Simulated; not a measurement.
**An As vacancy in zincblende BAs, 63 atoms, charge −1**

All numbers below come from an electronic-structure code, DFT, PBEsol, PAW, plane waves.

Command:

```sh
dft run in.yaml --threads 8 --pin off --max-ram 118750MiB --runs-dir r --events-out ev --progress --plain --backend cuda --devices 0, --max-vram 170GiB
```

The input less its lattice and atoms (starting moments on atoms near the defect: 2 μB in all):

```yaml
crystal:
  symmetry: { detect: false }
kpoints:
  mp_grid: { grid: [1, 1, 1], shift: [0.25, 0.25, 0.25] }
hamiltonian:
  xc: pbesol
total_charge: -1
magnetization:
  spin_polarized: true
scf:
  occupations: { method: fermi_dirac, width: 0.01 }
relax:
  f_tol: 0.03
  max_steps: 80
  escape_saddle: false
  adjacent_minimum: "off"
output:
  forces: true
  eigenvalues: true
  populations: true
  charged_corrections: { epsilon: 9.8 }
```

Start:

```xyz
63
Lattice="9.5358 0.0000 0.0000 0.0000 9.5358 0.0000 0.0000 0.0000 9.5358" Properties=species:S:1:pos:R:3 pbc="T T T"
B     9.5221    9.5307    9.5357
B     9.5329    0.0298    4.7881
B     9.5296    4.7626    9.5024
B     0.0159    4.7497    4.7453
B     4.7546    0.0104    0.0098
B     4.7882    0.0104    4.7681
B     4.7565    4.7836    9.5102
B     4.7236    4.7679    4.7943
B     2.4010    2.3852    0.0123
B     2.3789    2.3841    4.7467
B     2.3551    7.1425    0.0046
B     2.3724    7.1717    4.7642
B     7.1496    2.3830    9.5340
B     7.1411    2.3614    4.7835
B     7.1332    7.1209    9.5299
B     7.1707    7.1661    4.7655
B     2.3482    9.4962    2.3795
B     2.3950    9.5301    7.1433
B     2.3649    4.7813    2.3824
B     2.4358    4.7577    7.1192
B     7.1273    0.0043    2.3911
B     7.1510    9.5331    7.1237
B     7.1613    4.7696    2.3762
B     7.1271    4.7694    7.1850
B     0.0207    2.4095    2.4213
B     0.0029    2.3623    7.1758
B     9.5167    7.1610    2.3770
B     9.5295    7.1784    7.1513
B     4.7884    2.3390    2.4062
B     4.7949    2.3773    7.1235
B     4.7912    7.1483    2.4259
B     4.7845    7.1239    7.1571
As    1.1766    1.2227    1.1645
As    1.1625    1.1597    6.0086
As    1.2061    5.9706    1.1841
As    1.2034    5.9561    5.9552
As    5.9741    1.1711    1.1775
As    5.9292    1.2038    5.9657
As    5.9514    5.9559    1.2096
As    3.5712    3.5487    1.2037
As    3.5807    3.6035    5.9277
As    3.5774    8.3532    1.1872
As    3.5715    8.3606    5.9798
As    8.3196    3.5560    1.1745
As    8.3661    3.5728    5.9676
As    8.3336    8.3745    1.1788
As    8.3363    8.3562    5.9845
As    3.5929    1.2023    3.5610
As    3.5639    1.1589    8.3294
As    3.5877    5.9547    3.5668
As    3.6069    5.9558    8.3269
As    8.3364    1.1789    3.5796
As    8.3515    1.1965    8.3489
As    8.3609    5.9613    3.5551
As    8.3783    6.0176    8.3592
As    1.2079    3.5288    3.6120
As    1.1896    3.6068    8.3215
As    1.1813    8.3507    3.5706
As    1.1934    8.3489    8.3179
As    5.9407    3.5646    3.5681
As    5.9509    3.5688    8.3621
As    5.9719    8.3786    3.5815
As    6.0128    8.3466    8.3203
```

Steps:

```tsv
step	energy less the first (eV)	largest force component (eV/Å)
start	0.000	1.209
1	-0.777	0.559
2	-0.953	0.105
3	-0.958	0.012
```

A structure on the way, about -0.78 eV from the start:

```xyz
63
Lattice="9.5358 0.0000 0.0000 0.0000 9.5358 0.0000 0.0000 0.0000 9.5358" Properties=species:S:1:pos:R:3 pbc="T T T"
B     9.5188    9.5349    9.5308
B     0.0012    0.0050    4.7872
B     0.0039    4.7805    9.5096
B     9.5187    4.7634    4.7710
B     4.7735    9.5325    9.5316
B     4.7815    0.0158    4.7639
B     4.7770    4.7552    9.5292
B     4.7356    4.7630    4.7739
B     2.3805    2.3724    0.0133
B     2.3867    2.4426    4.7555
B     2.3982    7.1120    9.5199
B     2.3715    7.1529    4.7579
B     7.1476    2.3859    0.0190
B     7.1425    2.3771    4.7633
B     7.1689    7.1550    9.5296
B     7.1363    7.1831    4.7635
B     2.3994    9.5181    2.3920
B     2.4053    9.5073    7.1326
B     2.4071    4.7933    2.3976
B     2.3788    4.7570    7.1346
B     7.1367    9.5347    2.3867
B     7.1518    9.5086    7.1498
B     7.1450    4.7767    2.3742
B     7.1104    4.7799    7.1798
B     0.0056    2.3981    2.3944
B     9.5250    2.3846    7.1206
B     9.5328    7.1259    2.4118
B     9.5105    7.1550    7.1666
B     4.7722    2.4092    2.4133
B     4.7869    2.3709    7.1395
B     4.7786    7.1463    2.3836
B     4.7890    7.1101    7.1313
As    1.1915    1.1805    1.1994
As    1.2118    1.1940    5.9458
As    1.2153    5.9499    1.1947
As    1.1798    5.9702    5.9556
As    5.9426    1.1993    1.2097
As    5.9679    1.1934    5.9669
As    5.9725    5.9721    1.1780
As    3.5640    3.5752    1.1886
As    3.6040    3.6163    5.9641
As    3.5821    8.3362    1.1755
As    3.6097    8.3093    5.9361
As    8.3412    3.5944    1.1832
As    8.2847    3.6137    5.9575
As    8.3610    8.3419    1.2159
As    8.3228    8.3235    5.9573
As    3.5850    1.2279    3.5889
As    3.5729    1.1757    8.3358
As    3.6112    5.9716    3.6020
As    3.6305    5.9163    8.3006
As    8.3433    1.1850    3.5869
As    8.3393    1.2115    8.3328
As    8.3040    5.9571    3.6044
As    8.3223    5.9572    8.3345
As    1.1859    3.5931    3.5788
As    1.1814    3.5718    8.3363
As    1.1979    8.3526    3.5772
As    1.2000    8.3251    8.3405
As    5.9567    3.6119    3.6072
As    5.9685    3.5780    8.3389
As    5.9569    8.3445    3.5823
As    5.9673    8.3023    8.3154
```

End:

```xyz
63
Lattice="9.5358 0.0000 0.0000 0.0000 9.5358 0.0000 0.0000 0.0000 9.5358" Properties=species:S:1:pos:R:3 pbc="T T T"
B     0.0026    9.5322    9.5310
B     0.0014    0.0020    4.7776
B     0.0011    4.7784    0.0014
B     9.5195    4.7733    4.7727
B     4.7771    9.5293    9.5285
B     4.7706    0.0013    4.7592
B     4.7698    4.7601    0.0017
B     4.7056    4.7098    4.7088
B     2.3857    2.3847    9.5344
B     2.3842    2.3882    4.7765
B     2.3936    7.1441    9.5227
B     2.3875    7.1431    4.7627
B     7.1461    2.3792    0.0053
B     7.1461    2.3910    4.7680
B     7.1555    7.1486    0.0000
B     7.1731    7.2236    4.7322
B     2.3854    9.5346    2.3839
B     2.3948    9.5228    7.1432
B     2.3835    4.7769    2.3883
B     2.3877    4.7634    7.1429
B     7.1463    0.0061    2.3784
B     7.1557    0.0006    7.1474
B     7.1459    4.7685    2.3903
B     7.1726    4.7340    7.2236
B     9.5347    2.3890    2.3884
B     9.5295    2.3904    7.1449
B     9.5289    7.1453    2.3893
B     9.5239    7.1459    7.1447
B     4.7744    2.3846    2.3844
B     4.7678    2.3871    7.1487
B     4.7674    7.1494    2.3861
B     4.7751    7.1670    7.1674
As    1.1929    1.1941    1.1934
As    1.1981    1.1933    5.9540
As    1.1976    5.9546    1.1931
As    1.1905    5.9607    5.9603
As    5.9565    1.1937    1.1930
As    5.9610    1.1945    5.9605
As    5.9608    5.9613    1.1939
As    3.5775    3.5805    1.2013
As    3.5942    3.5918    5.9512
As    3.5826    8.3400    1.1873
As    3.6177    8.3081    5.9435
As    8.3424    3.5843    1.1941
As    8.3041    3.6114    5.9654
As    8.3434    8.3431    1.1952
As    8.3278    8.3341    5.9523
As    3.5777    1.2008    3.5799
As    3.5830    1.1883    8.3392
As    3.5938    5.9518    3.5910
As    3.6167    5.9447    8.3088
As    8.3425    1.1948    3.5837
As    8.3434    1.1962    8.3420
As    8.3044    5.9659    3.6101
As    8.3279    5.9539    8.3336
As    1.1922    3.5862    3.5862
As    1.1915    3.5835    8.3419
As    1.1912    8.3420    3.5827
As    1.1954    8.3342    8.3330
As    5.9517    3.5947    3.5942
As    5.9633    3.5842    8.3395
As    5.9638    8.3397    3.5827
As    5.9727    8.3261    8.3252
```

The calculation finished and met its thresholds.

Time: 5.7 s of wall time on one NVIDIA GB200 with 8 processor threads, on a host shared with other runs; peak host memory 1.9 GiB.

(1) How much energy did the relaxation gain, and which atom moved most?

The moment started at 2 μB and ended at 2.0 μB; no other spin state is shown. The program warned that the state may not be the lowest. The one k point has no symmetry partners, which can distort the end along one axis.

## Answers

(1) 0.96 eV in 3 steps, from a start with small random displacements; atom 8 (B) moved 0.10 Å, the median atom 0.03 Å (drift of the whole cell removed).
